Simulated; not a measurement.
Method: DFT PBE, scalar-relativistic, plane waves, PAW. The screen uses 420 eV, coarse Γ-centred meshes (up to 0.6 Å⁻¹ on the start cell), Gaussian smearing of 0.2 eV, tolerances of 0.08 eV/Å and 0.8 GPa and 16 steps at most, with the symmetry of each start kept. No spin polarisation. Energies are free energies per atom, good to about 0.1 eV/atom between metallic cells, end volumes are rough, and groups of ends are read at 0.1 Å.

Two unrelaxed guesses for HfTe3W3:

A.

```cif
data_structure
_symmetry_space_group_name_H-M 'P4/mmm'
_symmetry_Int_Tables_number 123
_cell_length_a 4.1439
_cell_length_b 4.1439
_cell_length_c 9.4638
_cell_angle_alpha 90.000
_cell_angle_beta 90.000
_cell_angle_gamma 90.000
_cell_volume 162.51
loop_
_atom_site_label
_atom_site_type_symbol
_atom_site_symmetry_multiplicity
_atom_site_Wyckoff_symbol
_atom_site_fract_x
_atom_site_fract_y
_atom_site_fract_z
_atom_site_occupancy
Hf1 Hf 1 b 0.00000 0.00000 0.50000 1
Te1 Te 1 a 0.00000 0.00000 0.00000 1
Te2 Te 2 h 0.50000 0.50000 0.72246 1
W1 W 2 g 0.00000 0.00000 0.66575 1
W2 W 1 c 0.50000 0.50000 0.00000 1
```

B.

```cif
data_structure
_symmetry_space_group_name_H-M 'P-6m2'
_symmetry_Int_Tables_number 187
_cell_length_a 5.6179
_cell_length_b 5.6179
_cell_length_c 7.2514
_cell_angle_alpha 90.000
_cell_angle_beta 90.000
_cell_angle_gamma 120.000
_cell_volume 198.19
loop_
_atom_site_label
_atom_site_type_symbol
_atom_site_symmetry_multiplicity
_atom_site_Wyckoff_symbol
_atom_site_fract_x
_atom_site_fract_y
_atom_site_fract_z
_atom_site_occupancy
Hf1 Hf 1 a 0.00000 0.00000 0.00000 1
Te1 Te 2 g 0.00000 0.00000 0.30737 1
Te2 Te 1 f 0.66667 0.33333 0.50000 1
W1 W 3 j 0.56448 0.43552 0.00000 1
```

Problem. Does the order of the two change on relaxation?

Solution. As given, B is lower by 0.57 eV/atom. Relaxed, A is lower by 0.28 eV/atom, so the order turns round. A goes from P4/mmm at 23.2 Å³/atom to P4/mmm at 24.4 Å³/atom and gains 5.84 eV/atom. B goes from P-6m2 at 28.3 Å³/atom to P-6m2 at 31.9 Å³/atom and gains 5.00 eV/atom. The closest pair in A goes from Hf–W at 1.57 Å to Hf–W at 2.49 Å. The closest pair in B goes from W–W at 1.72 Å to W–W at 2.63 Å. At the end: counting Te atoms around Hf and W (those within 1.25 times the shortest such distance or 1.15 times the sum of covalent radii; a plus sign parts nearer from farther groups; the shortest distance is added where it is long for a bond; a slash parts the counts of unlike sites), A has Hf 8 from 4.4 Å, W 4/4+2 and B has Hf 2, W 4+2 from 3.9 Å. The lowest end among all the guesses of this search lies 0.93 eV/atom under the better of the two.

These runs have no spin–orbit coupling, which can matter for Hf, Te and W.

Timing: two of the runs behind this (PBE cell relaxation; inputs of 7 atoms) needed 6.9 min of wall time each, on one thread of Intel Xeon at 2.5 GHz (Skylake/Cascade Lake). Launch command: `dft run input.yaml --threads 1 --pin off --max-ram 2560MiB --backend cpu --events-out ev --progress --plain --runs-dir out`. The hosts were shared, and the program was a development build.
